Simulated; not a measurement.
A generator proposed this cell of MoP6.

```yaml
crystal:
  lattice:
    - [-3.58465, 3.58465, 3.58465]
    - [3.58465, -3.58465, 3.58465]
    - [3.58465, 3.58465, -3.58465]
  atoms:
    - { symbol: Mo, position: [0.00000, 0.00000, 0.00000] }
    - { symbol: P, position: [0.00000, 0.29155, 0.29155] }
    - { symbol: P, position: [0.00000, 0.70845, 0.70845] }
    - { symbol: P, position: [0.29155, 0.00000, 0.29155] }
    - { symbol: P, position: [0.70845, 0.00000, 0.70845] }
    - { symbol: P, position: [0.29155, 0.29155, 0.00000] }
    - { symbol: P, position: [0.70845, 0.70845, 0.00000] }
```

These are results of an electronic-structure code, DFT PBE, scalar-relativistic, plane waves, PAW, not measurements. Cutoff 420 eV; k points 4×4×4 on the computed 7-atom cell (Γ-centred); Gaussian smearing, width 0.10 eV; no spin polarisation.

Energies over the elements count from the elements' standard structures at the same level, with no fitted energy shifts. The references include black phosphorus.

Question: How far from equilibrium is it?

Answer: The pressure is 16.8 GPa (it wants to expand), the largest force is 5.55 eV/Å, and the energy is +1.88 eV/atom against the elements. The shortest distance is 2.09 Å.

Question: Is it a good guess?

Answer: A poor one: relaxing gains about 1.3 eV/atom in 12 ionic steps and ends at +0.605 eV/atom on the finer mesh. The symmetry stays Im-3m (No. 229). The volume per atom shrinks by 16.5 %, from 26.3 to 22.0 Å³. The shortest distance goes from 2.09 Å (Mo–P) to 1.92 Å (P–P). Conventional cell: a = 6.750 Å. Mo has 6 P at 2.42 Å; P has 1 P at 1.92 Å and 1 Mo at 2.42 Å.

The last run used an 8×8×8 mesh for its 7-atom cell and Gaussian smearing of 0.01 eV. The reference form of P is held partly by dispersion forces, which this level lacks. The relaxation can't lower the symmetry of the start, and the grade says only how near the guess is to its own end. Symmetry constrained the relaxation, so the result can be a saddle point.

Wall time of the runs with 7 atoms in the input, where recorded: PBE single point, 2.8 s; PBE cell relaxation (2 runs), 26 to 28 s each. They ran on one thread of Arm Neoverse V1. Launch command: `dft run input.yaml --threads 1 --pin off --max-ram 2048MiB --backend cpu --events-out ev --progress --plain --runs-dir out`. The times give a sense of scale, and aren't a controlled comparison. The hosts were shared, and the program was a development build.
